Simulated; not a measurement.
# MgZnO2: an internal coordinate against the cell

Program: an electronic-structure code. Level of theory: DFT PBE, scalar-relativistic, plane waves, PAW. These are calculated values, not measurements.

## 1. The starting structure

It takes space group P3m1 (No. 156, trigonal). The conventional cell has a = 3.306 Å, b = 3.306 Å, c = 5.209 Å, α = 90.00°, β = 90.00°, γ = 120.00°. Around Mg (site symmetry 3m) lie 4 O at 1.99 to 2.01 Å. Around Zn (site symmetry 3m) lie 4 O at 2.01 Å. O (site symmetry 3m) has 3 Zn at 2.01 Å and 1 Mg at 2.01 Å as nearest neighbours. O (site symmetry 3m) has 3 Mg at 1.99 Å and 1 Zn at 2.01 Å as nearest neighbours.

Coordinates:

```xyz
4
Lattice="3.3057 0.0000 0.0000 -1.6529 2.8628 0.0000 0.0000 0.0000 5.2091" Properties=species:S:1:pos:R:3 pbc="T T T"
Mg    0.0000    1.9085    2.5876
Zn    1.6529    0.9543    0.0166
O     0.0000    1.9085    4.5982
O     1.6529    0.9543    2.0281
```

The structure comes from the Materials Project (structure only). Such an entry need not be the stable form.

## 5. Plan of the scan

Atoms count from 1 in the order of the input.

The energy is mapped over a free internal coordinate and the cell.

First coordinate, shift of O4 along [0 0 1], its symmetry partners moved as symmetry demands (measured in the relaxed cell): 7 values from −0.238 Å. Second coordinate, c/a of the conventional cell at fixed volume: 7 values from 1.372 to 1.783.

Nothing else is relaxed (all other coordinates fixed). Energies count from the relaxed crystal. Points are written as (first, second).

(The set-up runs are not shown.)

## 6. Point (0.079 Å, 1.509)

input.yaml

```yaml
crystal:
  lattice:
    - [3.3473411205, 0.0, 0.0]
    - [-1.6736705602, 2.8988824455, 0.0]
    - [0.0, 0.0, 5.0514724849]
  atoms:
    - { symbol: Mg, position: [0.3333333333, 0.6666666667, 0.4968516778] }
    - { symbol: Zn, position: [0.6666666667, 0.3333333333, 0.0037502619] }
    - { symbol: O, position: [0.3333333333, 0.6666666667, 0.8823990445] }
    - { symbol: O, position: [0.6666666667, 0.3333333333, 0.4042403544] }
basis:
  ecutwfc: 520.0
kpoints:
  mp_grid: { grid: [9, 9, 6] }
hamiltonian:
  xc: pbe
scf:
  occupations: { method: gaussian, width: 0.05 }
output:
  forces: true
  stress: true
  eigenvalues: true
```

The run is started by

```console
$ dft run input.yaml --threads 1 --pin off --max-ram 2048MiB --backend cpu --events-out ev --progress --plain --runs-dir out
```

**Question.** How long does this run take on 1 thread of AMD EPYC 7R43 (Zen 3), shared host, and how much memory does it need?

About 15 s, with a peak of 0.44 GiB.
